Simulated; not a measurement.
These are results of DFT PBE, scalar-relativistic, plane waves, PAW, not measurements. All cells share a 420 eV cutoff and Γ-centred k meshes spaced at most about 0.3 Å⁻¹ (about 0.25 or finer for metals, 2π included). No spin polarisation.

Temperature and zero-point effects are left out.

Two relaxed structures of Al₃Ge₂Ru:

A.

```cif
data_structure
_symmetry_space_group_name_H-M 'P4mm'
_symmetry_Int_Tables_number 99
_cell_length_a 3.8601
_cell_length_b 3.8601
_cell_length_c 6.7850
_cell_angle_alpha 90.000
_cell_angle_beta 90.000
_cell_angle_gamma 90.000
_cell_volume 101.10
loop_
_atom_site_label
_atom_site_type_symbol
_atom_site_symmetry_multiplicity
_atom_site_Wyckoff_symbol
_atom_site_fract_x
_atom_site_fract_y
_atom_site_fract_z
_atom_site_occupancy
Al1 Al 1 b 0.50000 0.50000 0.37204 1
Al2 Al 2 c 0.50000 0.00000 0.03870 1
Ge1 Ge 1 a 0.00000 0.00000 0.64081 1
Ge2 Ge 1 b 0.50000 0.50000 0.76088 1
Ru1 Ru 1 a 0.00000 0.00000 0.27127 1
```

B.

```cif
data_structure
_symmetry_space_group_name_H-M 'P-6m2'
_symmetry_Int_Tables_number 187
_cell_length_a 4.5729
_cell_length_b 4.5729
_cell_length_c 5.5136
_cell_angle_alpha 90.000
_cell_angle_beta 90.000
_cell_angle_gamma 120.000
_cell_volume 99.85
loop_
_atom_site_label
_atom_site_type_symbol
_atom_site_symmetry_multiplicity
_atom_site_Wyckoff_symbol
_atom_site_fract_x
_atom_site_fract_y
_atom_site_fract_z
_atom_site_occupancy
Al1 Al 1 b 0.00000 0.00000 0.50000 1
Al2 Al 1 c 0.33333 0.66667 0.00000 1
Al3 Al 1 d 0.33333 0.66667 0.50000 1
Ge1 Ge 2 i 0.66667 0.33333 0.24316 1
Ru1 Ru 1 a 0.00000 0.00000 0.00000 1
```

Task: Which form is favoured at zero pressure, and by what margin per atom?

Result: A is lower, by 0.32 eV/atom. A has space group P4mm (No. 99), 16.9 Å³/atom and no gap on its mesh; B has space group P-6m2 (No. 187), 16.6 Å³/atom and no gap. Counting Ge atoms around Al and Ru (those within 1.25 times the shortest such distance or 1.15 times the sum of covalent radii; a plus sign parts nearer from farther groups; the shortest distance is added where it is long for a bond; a slash parts the counts of unlike sites), A has Al 2+2/1+4, Ru 1 and B has Al 6 from 3.0 Å, Ru 6. Both come from invented guesses.

Cells relaxed within their symmetry can be saddle points.
